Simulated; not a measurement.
**How MnN answers to pressure**

```xyz
2
Lattice="0.0000 2.0534 2.0534 2.0534 0.0000 2.0534 2.0534 2.0534 0.0000" Properties=species:S:1:pos:R:3 pbc="T T T"
Mn    0.0000    0.0000    0.0000
N     2.0534    2.0534    2.0534
```

The structure comes from a relaxation in the same program, started in the rocksalt type, and has space group Fm-3m. Whether it is a known phase or the ground state wasn't checked.

The magnetic state is the one reached from the start moments; no search over orders was made, so it needn't be the ground state.

Method: DFT, PBE, all-electron LAPW, scalar-relativistic.

Settings: a Γ-centred 14×14×14 k mesh, Fermi–Dirac smearing of 0.05 eV, basis error target 0.25 meV/atom, spin-polarised from start moments Mn1 4 μB.

The cell is scaled evenly with fractional coordinates held.

```tsv
V/V(cell)	P (GPa)	cell moment (μB)
0.9600	8.54	2.632
0.9800	3.67	2.715
1.0000	-0.15	2.820
1.0200	-2.97	2.949
```

Question: From the rows at 0.9800 and 1.0200, what is the bulk modulus at the cell's volume?

Answer: B = −ΔP/Δln V = −[(-2.97) − (3.67)]/0.04001 = 166.0 GPa.

In a magnetic metal the moment, and with it the modulus, depend on the k mesh by some per cent, and the slopes vary along the table.

Question: How does the moment scale with volume?

Answer: dln M/dln V = ln(2.949/2.715)/0.04001 = 2.1: expansion raises it.

Question: Predict the row at V/V(cell) = 1.0400. How far is a linear estimate of P off?

Answer: P = -4.82 GPa, moment 3.095 μB. The linear estimate P(cell) − B ln(V/V(cell)) = -6.66 GPa misses by 1.84 GPa, since the modulus falls on expansion.

Time and hardware: 5 timed runs behind this (inputs of 2 atoms) took 24 to 27 s of wall time each (median 25 s), on one thread (processor not recorded). Launch command: `dft run input.yaml --threads 1 --pin off --max-ram 3072MiB --backend cpu --events-out ev --progress --plain --runs-dir out`. The program was a development build.
